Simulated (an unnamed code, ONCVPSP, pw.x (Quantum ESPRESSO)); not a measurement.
What a changed setting does to a pw.x run (fcc Mg)

Potential: optimised norm-conserving Vanderbilt (ONCV), ONCVPSP 4.0.1.1 (patched build), PBE; core [Ne], reference 3s2; waves: 3s: rc 2.65 bohr, ncon 4, nbas 7, qcut 2.3 1/bohr, 3 projectors, debl 1.7 Ha; p scattering state at 0.15 Ha: rc 2.10 bohr, ncon 4, nbas 9, qcut 4.7 1/bohr, 2 projectors, debl 2.9 Ha; d scattering state at 0.06 Ha: rc 2.10 bohr, ncon 4, nbas 7, qcut 4.2 1/bohr, local; local part: the d channel; core correction: Teter function, fcfact 4.25, rcfact 1.25.

The reference run (k-mesh 13³, cutoffs 50/200 Ry, Fermi–Dirac 0.01 Ry, mixing_beta 0.4, conv_thr 1e-9, no spin) gives -0.07 GPa at 23.198 Å³/atom, where all-electron LAPW gives -0.07 GPa. This run, with its own iteration cap, changes input_dft to sla+noc, a wrong or extreme entry chosen on purpose.

```
&control
  calculation='scf', prefix='x', pseudo_dir='./', outdir='./tmp', tstress=.true., disk_io='none'
/
&system
  ibrav=0, nat=1, ntyp=1, ecutwfc=50, ecutrho=200, nbnd=8,
  occupations='smearing', smearing='fd', degauss=0.01, input_dft='sla+noc'
/
&electrons
  conv_thr=1e-09, mixing_beta=0.4, electron_maxstep=70
/
ATOMIC_SPECIES
Mg 1.0 Mg.UPF
CELL_PARAMETERS angstrom
  0.00000000 2.26363734 2.26363734
  2.26363734 0.00000000 2.26363734
  2.26363734 2.26363734 0.00000000
ATOMIC_POSITIONS crystal
Mg 0.0000 0.0000 0.0000
K_POINTS automatic
13 13 13 0 0 0
```

```bash
pw.x < Mg.scf.in > Mg.scf.out
```

Question: How does the run end?

Answer: It converges in 6 iterations; the free energy moves by +2.70 eV/atom and the pressure by +2.46 GPa. The functional is no longer that of the file, so the result is not meaningful.

```
Exchange-correlation= SLA+NOC
     Message from routine setup:
     using ibrav=0 with symmetry is DISCOURAGED, use correct ibrav instead
     lattice parameter (alat)  =       6.0495  a.u.
     unit-cell volume          =     156.5479 (a.u.)^3
     number of electrons       =         2.00
     number of Kohn-Sham states=            8
     kinetic-energy cutoff     =      50.0000  Ry
     charge density cutoff     =     200.0000  Ry
     scf convergence threshold =      1.0E-09
     Exchange-correlation= SLA+NOC
     number of k points=    84  Fermi-Dirac smearing, width (Ry)=  0.0100
     iteration #  1     ecut=    50.00 Ry     beta= 0.40
     total energy              =      -1.78778420 Ry
     estimated scf accuracy    <       0.00400062 Ry
     iteration #  2     ecut=    50.00 Ry     beta= 0.40
     total energy              =      -1.78738950 Ry
     estimated scf accuracy    <       0.00136001 Ry
     iteration #  3     ecut=    50.00 Ry     beta= 0.40
     total energy              =      -1.78740996 Ry
     estimated scf accuracy    <       0.00000120 Ry
     iteration #  4     ecut=    50.00 Ry     beta= 0.40
     c_bands:  1 eigenvalues not converged
     c_bands:  1 eigenvalues not converged
     total energy              =      -1.78741055 Ry
     estimated scf accuracy    <          5.4E-09 Ry
     iteration #  5     ecut=    50.00 Ry     beta= 0.40
     total energy              =      -1.78741056 Ry
     estimated scf accuracy    <          1.6E-09 Ry
     iteration #  6     ecut=    50.00 Ry     beta= 0.40
     the Fermi energy is     4.7835 ev
!    total energy              =      -1.78741056 Ry
     estimated scf accuracy    <          1.8E-10 Ry
     smearing contrib. (-TS)   =      -0.00202437 Ry
     The total energy is F=E-TS. E is the sum of the following terms:
     one-electron contribution =       1.26420751 Ry
     hartree contribution      =       0.00321120 Ry
     xc contribution           =      -0.90917127 Ry
     ewald contribution        =      -2.14363362 Ry
     convergence has been achieved in   6 iterations
          total   stress  (Ry/bohr**3)                   (kbar)     P=       23.92
     Message from routine punch:
     Nothing written, as per user request (disk_io='none')
```

The run took about 13 s on one core of a shared host (Neoverse-N1, 64 threads, 124 GiB, load 55).

Quantum ESPRESSO was version 7.5.
